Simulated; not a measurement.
Computed with DFT PBE, scalar-relativistic, plane waves, PAW. Several structures of Ti2PdS2 were relaxed, and the powder pattern of one of them was computed from 10° to 70° in 2θ (λ = 1.5406 Å; lines under 1 % are left out).

Cu Kα1 powder pattern (kinematic, no thermal factors).
2θ (°) (relative intensity): 18.97 (1), 27.82 (16), 28.62 (4), 29.45 (13), 33.89 (37), 38.49 (10), 39.76 (65), 40.34 (100), 40.96 (30), 48.15 (26), 48.66 (4), 49.72 (3), 56.53 (12), 57.48 (20), 58.40 (10), 59.26 (4), 64.58 (7), 65.04 (3), 65.46 (2), 65.90 (3), 68.43 (8)

Task: Which structure gives it?
A.

```
Ti Pd S
1.0
    -1.64110    1.64110    7.17457
     1.64110   -1.64110    7.17457
     1.64110    1.64110   -7.17457
Ti Pd S
2 1 2
Direct
  0.61986 0.61986 0.00000
  0.38014 0.38014 0.00000
  0.00000 0.00000 0.00000
  0.17637 0.17637 0.00000
  0.82363 0.82363 0.00000
```

B.

```
Ti Pd S
1.0
     6.84449    0.00000    0.00000
     0.00000    6.84449    0.00000
     0.00000    0.00000    3.11346
Ti Pd S
4 2 4
Direct
  0.35322 0.14678 0.50000
  0.64679 0.85321 0.50000
  0.14678 0.64679 0.50000
  0.85321 0.35322 0.50000
  0.00000 0.00000 0.00000
  0.50000 0.50000 0.00000
  0.35236 0.85236 0.00000
  0.64764 0.14764 0.00000
  0.14764 0.35236 0.00000
  0.85236 0.64764 0.00000
```

C.

```
Ti Pd S
1.0
     3.20377    0.00000    0.00000
     0.00000    3.20377    0.00000
     0.00000    0.00000    9.34860
Ti Pd S
2 1 2
Direct
  0.00000 0.00000 0.81712
  0.00000 0.00000 0.18288
  0.50000 0.50000 0.00000
  0.50000 0.50000 0.71365
  0.50000 0.50000 0.28635
```

Result: C. Its strongest line, at 2θ = 40.34°, has d = λ/(2 sin θ) = 2.234 Å and is the (1 0 3) reflection of the conventional P4/mmm cell with a = 3.204 Å, c = 9.349 Å. The others have their strongest lines at 41.8° (A); 41.7° (B).

The cells needn't be stable.
